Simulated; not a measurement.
Computed with DFT PBE, scalar-relativistic, plane waves, PAW. Settings: cutoff 420 eV, Γ-centred meshes spaced at most about 0.3 Å⁻¹, and about 0.25 Å⁻¹ or finer for metals (2π included), Gaussian smearing. No spin polarisation.

These are static total energies at zero pressure.

Question: Order these relaxed structures of Be2Br3 by energy, lowest first, with the energy over the lowest of them.
A.

```
CELL_PARAMETERS angstrom
1.79176 1.03447 10.06474
-1.79176 1.03447 10.06474
0.00000 -2.06894 10.06474
ATOMIC_POSITIONS crystal
Be 0.38738 0.38738 0.38738
Be 0.61262 0.61262 0.61262
Br 0.00000 0.00000 0.00000
Br 0.23913 0.23913 0.23913
Br 0.76087 0.76087 0.76087
```

B.

```
CELL_PARAMETERS angstrom
3.18990 1.84169 8.37671
-3.18990 1.84169 8.37671
0.00000 -3.68337 8.37671
ATOMIC_POSITIONS crystal
Be 0.89703 0.89703 0.89703
Be 0.60297 0.60297 0.60297
Be 0.10297 0.10297 0.10297
Be 0.39703 0.39703 0.39703
Br 0.09233 0.40767 0.75000
Br 0.75000 0.09233 0.40767
Br 0.40767 0.75000 0.09233
Br 0.90767 0.59233 0.25000
Br 0.25000 0.90767 0.59233
Br 0.59233 0.25000 0.90767
```

C.

```
CELL_PARAMETERS angstrom
7.64715 0.00000 0.00000
0.00000 7.64715 0.00000
0.00000 0.00000 3.91372
ATOMIC_POSITIONS crystal
Be 0.24423 0.74423 0.00000
Be 0.25577 0.24423 0.00000
Be 0.75577 0.25577 0.00000
Be 0.74423 0.75577 0.00000
Br 0.00000 0.00000 0.00000
Br 0.50000 0.50000 0.00000
Br 0.15269 0.65270 0.50000
Br 0.34730 0.15269 0.50000
Br 0.84730 0.34730 0.50000
Br 0.65270 0.84730 0.50000
```

D.

```
CELL_PARAMETERS angstrom
5.68385 0.00000 0.00000
-2.84193 4.92236 0.00000
0.00000 0.00000 4.29819
ATOMIC_POSITIONS crystal
Be 0.33333 0.66667 0.00000
Be 0.66667 0.33333 0.00000
Br 0.00000 0.00000 0.00000
Br 0.33333 0.66667 0.50000
Br 0.66667 0.33333 0.50000
```

Answer: B (0 meV/atom), A (73 meV/atom), C (261 meV/atom), D (511 meV/atom). Forms: B R-3c; A R-3m; C P4/mbm; D P6/mmm. Counting Br atoms around Be (those within 1.25 times the shortest such distance or 1.15 times the sum of covalent radii; a plus sign parts nearer from farther groups): B has Be 3; A has Be 3+3; C has Be 2+2; D has Be 2. All come from invented guesses.

Weakly bound directions are ill-defined at this level, which has no dispersion term (R-3c, R-3m, P6/mmm), and this can change margins and order among such cells. In R-3m, P6/mmm an odd number of electrons in the primitive cell allows no gap without spin; a larger cell or a magnetic state could open one. Cells relaxed within their symmetry can be saddle points. Some candidate types were left out of the draw beforehand, so a known form may be missing.
